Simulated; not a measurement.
A trial cell of Sr2SnO3, before relaxation:

```cif
data_structure
_symmetry_space_group_name_H-M 'P4mm'
_symmetry_Int_Tables_number 99
_cell_length_a 5.6416
_cell_length_b 5.6416
_cell_length_c 4.1262
_cell_angle_alpha 90.000
_cell_angle_beta 90.000
_cell_angle_gamma 90.000
_cell_volume 131.33
loop_
_atom_site_label
_atom_site_type_symbol
_atom_site_symmetry_multiplicity
_atom_site_Wyckoff_symbol
_atom_site_fract_x
_atom_site_fract_y
_atom_site_fract_z
_atom_site_occupancy
Sr1 Sr 2 c 0.50000 0.00000 0.54108 1
Sn1 Sn 1 b 0.50000 0.50000 0.62594 1
O1 O 2 c 0.50000 0.00000 0.05180 1
O2 O 1 a 0.00000 0.00000 0.47137 1
```

Theory: DFT PBE, scalar-relativistic, plane waves, PAW. Cutoff 420 eV, Gaussian smearing, Γ-centred meshes. Cell and atoms relax first on a coarse mesh and then on a finer one. In between, the cell is made exact in the group found at 0.06 Å. In metals the finer mesh still leaves noise of several meV/atom or more. The steps can't lower the symmetry of their start. No spin polarisation.

A guess keeps its type if space group and coordination stay and the shape of the cell changes little (axis ratios within about 15 %, angles within 6°); the volume may change.

**Question.** Does it keep its structure type, or change into something else?

**Answer.** It doesn't keep its type. The symmetry stays P4mm (No. 99). The volume per atom shrinks by 10.8 %, from 21.9 to 19.5 Å³. The shortest distance goes from 2.02 Å (Sr–O) to 2.40 Å (Sr–O). The ratio c/a of the conventional cell changes by a factor of 1.46. Counting neighbours within 15 % of an atom's shortest distance, the start has O 2/4, Sn 4, Sr 2 and the end O 4, Sn 4, Sr 4. In detail, at the end Sr is surrounded by 3 O at 2.40–2.46 Å, 1 O at 2.64 Å, 4 Sr at 3.39 Å, 2 Sn at 3.39 Å and 2 Sn at 3.61 Å; around Sn lie 4 O at 2.41 Å, 4 Sr at 3.39 Å and 4 Sr at 3.61 Å; O on a site of symmetry 2mm is surrounded by 2 Sn at 2.41 Å, 1 Sr at 2.46 Å and 1 Sr at 2.64 Å; 1 more site not described.

```
Sr Sn O
1.0
     4.79018    0.00000    0.00000
     0.00000    4.79018    0.00000
     0.00000    0.00000    5.10241
Sr Sn O
2 1 3
Cartesian
  2.3951 0.0000 2.3481
  0.0000 2.3951 2.3481
  2.3951 2.3951 4.7464
  2.3951 0.0000 4.9929
  0.0000 2.3951 4.9929
  0.0000 0.0000 2.4256
```

The zero of energy is the elements' standard structures at the same level (O₂ as a molecule); no fitted shifts are applied. The references include grey tin.

**Question.** At what energy does it end?

**Answer.** −1.39 eV/atom.

The last run used an 8×8×8 mesh for its 6-atom cell and Gaussian smearing of 0.10 eV. A structure relaxed within its symmetry needn't be a true minimum. Another cell of Sr2SnO3 relaxed alike, in P6/mmm, lies 68 meV/atom lower, so this cell isn't the stable form at this level.

In counts of neighbours, a slash parts the counts of unlike sites.

Wall times with 6 atoms in the input, where recorded: PBE single point, 3.9 s; PBE cell relaxation (3 runs), 25 s to 2.4 min each. They ran on one thread of Intel Xeon 6975P-C (Granite Rapids). Launch command: `dft run input.yaml --threads 1 --pin off --max-ram 2560MiB --backend cpu --events-out ev --progress --plain --runs-dir out`. This isn't a like-for-like benchmark. The hosts were shared, and the program was a development build.
